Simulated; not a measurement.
# Structures of HfTa3: which is lowest?

Plane-wave DFT with scalar-relativistic PAW potentials, cutoff 420 eV, Γ-centred meshes chosen by cell and gap, Gaussian smearing with energies taken to zero width. Every cell was relaxed (cell and atoms) in a run of its own, within the symmetry of its start. Functional: PBE.

Relaxed structures (starts from databases or built by putting these elements on another compound's sites):
A. Pm-3n, 8 atoms in the computed cell, a = 5.379 Å; sites (symmetry × multiplicity) Hf m-3. × 2, Ta -4m.2 × 6; start: built
B. Pm-3m, 4 atoms in the computed cell, a = 4.280 Å; sites (symmetry × multiplicity) Hf m-3m × 1, Ta 4/mm.m × 3; start: built

Rank them by energy. Could pressure change the order?

```tsv
structure	group	E − E(lowest) (meV/atom)	V (Å³/atom)	gap on mesh (eV)
A	Pm-3n	0.0	19.45	0.00
B	Pm-3m	130	19.60	0.00
```

A is lowest, 130 meV/atom under B. The lowest is also the densest of these, so pressure wouldn't bring one of the others in at first order. Other structures may lie lower than all of these, and vibrations aren't counted.

Spin-orbit coupling is left out, which matters for the bands of heavy elements.

Of two timed runs behind this (PBE cell relaxation; inputs of 4 to 8 atoms), the shorter needed 66 s of wall time and the longer 2 min, on one thread of Arm Neoverse V1. Launch command: `dft run input.yaml --threads 1 --pin off --max-ram 2560MiB --backend cpu --events-out ev --progress --plain --runs-dir out`. The hosts were shared, and the program was a development build.
